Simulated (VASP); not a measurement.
Set up this calculation in VASP 6.6.1, as the native input.

```
Task                   : relaxation of cell and atoms
Functional             : LDA
Potentials or basis    : VASP PAW LDA potentials, release 64 (Al, P)
Cutoff                 : 600 eV
k mesh                 : 8 × 8 × 8
Occupations            : fermi-dirac, width 0.05 eV
Spin                   : no spin polarisation
Target pressure        : 5 GPa
Further INCAR settings : ALGO = Normal; EDIFF = 1e-06; IBRION = 2; EDIFFG = -0.01; NSW = 40; ISIF = 3
Target pressure        : 5 GPa
```

The structure of AlP lies in POSCAR:

```
AlP
1.0
    0.0000000000      2.8212533900      2.8212533900
    2.8212533900      0.0000000000      2.8212533900
    2.8212533900      2.8212533900      0.0000000000
Al P
1 1
Direct
    0.5000000000      0.5000000000      0.5000000000
    0.0000000000      0.0000000000      0.0000000000
```

The cell was built by a generator and needn't be a form met in nature.

The input as run:

INCAR

```
SYSTEM = AlP
PREC     = Accurate       ! precision mode
ENCUT    = 600            ! plane-wave cutoff, eV
EDIFF    = 1E-6           ! SCF threshold, eV
ISMEAR   = -1             ! smearing method
SIGMA    = 0.05           ! smearing width, eV
LREAL    = .FALSE.        ! projectors in reciprocal space
LASPH    = .TRUE.         ! aspherical terms in the spheres
NELM     = 100            ! most SCF steps
ALGO     = Normal         ! electronic algorithm
ISIF     = 3              ! what is computed and relaxed
LWAVE    = .FALSE.        ! write WAVECAR
LCHARG   = .FALSE.        ! write CHGCAR
GGA      = CA             ! functional
IBRION   = 2              ! ionic algorithm
NSW      = 40             ! ionic steps
EDIFFG   = -0.01          ! ionic threshold
PSTRESS  = 50
```

KPOINTS

```
regular mesh
0
G
  8 8 8
  0 0 0
```

Potentials or basis: VASP PAW LDA potentials, release 64 (Al, P).

Launch:

```console
$ cat potpaw_LDA.64/Al/POTCAR potpaw_LDA.64/P/POTCAR > POTCAR
$ mpirun -np 1 vasp_std > vasp.out
```

Results of the run:

| Quantity | Value |
| --- | --- |
| Relaxed volume | 15.04 Å³/atom |
| Relaxed cell | a = 3.491 Å, b = 3.491 Å, c = 3.491 Å, α = 60.00°, β = 60.00°, γ = 60.00° |
| Space group after relaxing (to 0.05 Å) | Fm-3m (No. 225) |
| Energy change on relaxing (the enthalpy is what falls) | -532.0 meV/atom |
| Ionic steps | 3 |
| Pressure after relaxing | 5.0 GPa |
| Band gap on the k mesh | none (metal or under the smearing width) |

Caveat: the cell is relaxed towards a set pressure, so the enthalpy falls and the energy may rise; the volume moved by over 15 % at a fixed basis, so the end points are rough.

Wall time 9.6 s on 1 thread of Intel(R) Xeon(R) Platinum 8488C (Sapphire Rapids), with other jobs on the host, peak memory 0.15 GiB.
